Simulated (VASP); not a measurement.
A run of VASP 6.6.1:

INCAR

```
  PREC = Accurate
  ENCUT = 600
  EDIFF = 1E-6
  ISMEAR = -1
  SIGMA = 0.05
  LREAL = False
  LASPH = True
  NELM = 100
  ALGO = Fast
  ISIF = 3
  LWAVE = False
  LCHARG = False
  GGA = 91
  IBRION = 2
  NSW = 40
  EDIFFG = -0.01
```

Contents of KPOINTS:

```
Automatic mesh
0
Gamma
  8 8 8
```

Contents of POSCAR:

```
AlP
1.0
    3.5592335800      0.0000000000      0.0000000000
    0.0000000000      3.5592335800      0.0000000000
    0.0000000000      0.0000000000      3.5592335800
Al P
1 1
Direct
    0.5000000000      0.5000000000      0.5000000000
    0.0000000000      0.0000000000      0.0000000000
```

Potentials or basis: VASP PAW PBE potentials, release 64 (Al, P).

Command:

```console
$ cat potpaw_PBE.64/Al/POTCAR potpaw_PBE.64/P/POTCAR > POTCAR
$ mpirun -np 1 vasp_std > vasp.out
```

Hardware: 1 thread of Intel(R) Xeon(R) 6975P-C (Granite Rapids), on a shared host.

How long does it take, and how much memory?

It took 18 s on 1 thread of Intel(R) Xeon(R) 6975P-C (Granite Rapids), with other jobs on the host, peak memory 0.16 GiB. Counts: scf iterations 46, k points 35, ion steps 6.
